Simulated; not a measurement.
ZrAs:

```xyz
2
Lattice="3.1038 0.0000 0.0000 -1.5519 2.6880 0.0000 0.0000 0.0000 5.4011" Properties=species:S:1:pos:R:3 pbc="T T T"
Zr    0.0000    0.0000    0.0000
As    0.0000    0.0000    2.7005
```

The cell was built by a generator and needn't be a form met in nature.

| Item | Value |
| --- | --- |
| Program | unnamed code |
| Task | relaxation of cell and atoms |
| Functional | B3LYP |
| Potentials or basis | built-in PAW |
| Cutoff | 420 eV (not typed: the program's choice for these potentials) |
| k mesh | 5 × 5 × 3 |
| Occupations | fermi-dirac, width 0.05 eV |
| Spin | no spin polarisation |

At the start: volume 22.53 Å³/atom.

Task: How do energy, volume and symmetry change on relaxing?

Result: It ends after 7 steps and the volume is 24.20 Å³/atom (+7.4 %); space group P6/mmm (No. 191, to 0.05 Å).

Step by step:
```csv
step,energy change (eV),largest force (eV/Å),volume (Å³)
1,0.0000,0.0000,45.06
2,-0.0640,0.0000,49.83
3,-0.0732,0.0000,48.61
4,-0.0735,0.0000,48.40
5,-0.0736,0.0000,48.41
6,-0.0736,0.0000,48.41
7,-0.0744,0.0000,48.41
```

Final structure:
```
Zr As
1.0
     3.21547    0.00000    0.00000
    -1.60773    2.78467    0.00000
     0.00000    0.00000    5.40596
Zr As
1 1
Cartesian
  0.0000 0.0000 0.0000
  0.0000 0.0000 2.7030
```

Caveat: the k mesh is coarse (spacing up to 0.47 Å⁻¹), so the values aren't converged, least of all with exact exchange; the plane-wave basis is chosen anew once the cell has moved, so the energies of steps on either side of that aren't comparable; the PAW data sets come from PBE, with cores solved anew for the run's functional, which leaves a small shift of forces and pressure.

Timing: a run of the B3LYP cell relaxation behind this (2 atoms in its input) took 2.5 min on 2 threads of Arm Neoverse N1, with a peak memory of 0.87 GiB. The command was `dft run input.yaml --threads 2 --pin off --max-ram 5632MiB --backend cpu --events-out ev --progress --plain --runs-dir out`. The host was shared, and the program was a development build.
